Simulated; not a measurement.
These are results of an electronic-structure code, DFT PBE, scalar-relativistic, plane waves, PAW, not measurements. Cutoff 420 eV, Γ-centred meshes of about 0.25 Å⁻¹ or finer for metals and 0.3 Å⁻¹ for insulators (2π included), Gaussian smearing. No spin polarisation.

These are static total energies at zero pressure.

Two relaxed structures of SnBi5O2:

A.

```
Sn Bi O
1.0
     3.92238    0.00000    0.00000
     0.00000    3.92238    0.00000
     0.00000    0.00000   13.58247
Sn Bi O
1 5 2
Direct
  0.00000 0.00000 0.08628
  0.50000 0.50000 0.90552
  0.00000 0.00000 0.72923
  0.00000 0.00000 0.41353
  0.50000 0.50000 0.60063
  0.50000 0.50000 0.28903
  0.00000 0.50000 0.99789
  0.50000 0.00000 0.99789
```

B.

```
Sn Bi O
1.0
     3.95118    0.00000    0.00000
     0.00000    3.95118    0.00000
     0.00000    0.00000   12.86215
Sn Bi O
1 5 2
Cartesian
  0.0000 0.0000 5.3264
  0.0000 0.0000 1.3417
  1.9756 1.9756 11.6266
  0.0000 0.0000 9.3376
  1.9756 1.9756 7.5194
  1.9756 1.9756 3.6055
  0.0000 1.9756 0.0432
  1.9756 0.0000 0.0432
```

Problem. Which placement of the atoms is lower in energy, and by how much?

Solution. A is lower, by 70 meV/atom. The two share one framework of sites and differ in which element sits where. A has space group P4mm (No. 99), 26.1 Å³/atom and no gap on its mesh; B has space group P4mm (No. 99), 25.1 Å³/atom and no gap. Counting Bi or Sn atoms around O (for each partner element, those within 1.25 times its shortest distance or 1.15 times the sum of covalent radii, where it is the nearest in units of that sum or under 1.3), A and B both have O 4. The lower one is the more open, so pressure narrows the difference. In A, Sn has 4 O at 2.30 Å, 8 Bi at 3.70–3.91 Å and 4 Sn at 3.92 Å; Bi on its first site has 4 O at 2.33 Å, 4 Bi at 3.66 Å, 4 Sn at 3.70 Å and 5 Bi at 3.92–4.14 Å; O is surrounded by 2 Sn at 2.30 Å, 2 Bi at 2.33 Å and 4 O at 2.77 Å; 4 more sites not described. In B, around Sn lie 4 Bi at 3.28 Å, 4 Bi at 3.55 Å, 4 Sn at 3.95 Å and 2 Bi at 3.98–4.01 Å; Bi on its first site is surrounded by 4 O at 2.36 Å, 12 Bi at 3.60–3.95 Å and 1 Sn at 3.98 Å; around O lie 4 Bi at 2.35–2.36 Å and 4 O at 2.79 Å; 4 more sites not described. Both come from trial cells of a structure search, whose lowest cell (C2/m, 26.6 Å³/atom) lies 34 meV/atom below the lower of the two.

Spin–orbit coupling, which can matter for Bi, is left out. In P4mm at 26.1 Å³/atom, P4mm at 25.1 Å³/atom an odd number of electrons in the primitive cell allows no gap without spin; a larger cell or a magnetic state could open one. With atoms moved at random, B ended within 5 meV/atom of its own energy, in a cell of lower symmetry. Other cells relaxed within their symmetry can be saddle points.

Run times: 3 of the runs behind this (PBE cell relaxation; inputs of 8 atoms) needed 2.1 to 3.5 min of wall time each, on one thread of AMD EPYC 9R45 (Zen 5). Launch command: `dft run input.yaml --threads 1 --pin off --max-ram 2560MiB --backend cpu --events-out ev --progress --plain --runs-dir out`. The hosts were shared with other jobs. The program was a development build.
